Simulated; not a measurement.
## Th, a known structure type with other elements, at an estimated volume

```
Th
1.0
     0.00000    2.57891    2.57891
     2.57891    0.00000    2.57891
     2.57891    2.57891    0.00000
Th
1
Direct
  0.00000 0.00000 0.00000
```

Level: PBE, no spin polarisation; 420 eV; 11×11×11 Γ-centred mesh; gaussian occupations (width 0.0799 eV); the program, fixed geometry.

**Stress.** The pressure is -3.3 GPa (compression positive), so with the atoms held at these fractions the cell would first shrink.
**Electronic structure.** It is a metal, with about 1.4 states/eV a cell as the mean within 0.25 eV of the Fermi level, mostly Th d (55 %) and Th f (34 %).
**Contacts.** Th–Th at 3.65 Å: least valence density 0.14 e/Å³ and ELF 0.16 there. Both are smooth PAW fields, read partly inside the augmentation spheres.

Origin: a known structure type with other elements, at an estimated volume, so it need not be a known compound. Caveats: many states at the Fermi level without spin polarisation, so a magnetic state may lie lower.

Cost: the run behind this took 2.8 s of wall time on one thread (processor not recorded). The command was `dft run input.yaml --threads 1 --pin off --max-ram 2560MiB --backend cpu --events-out ev --progress --plain --runs-dir out`. The program was a development build.
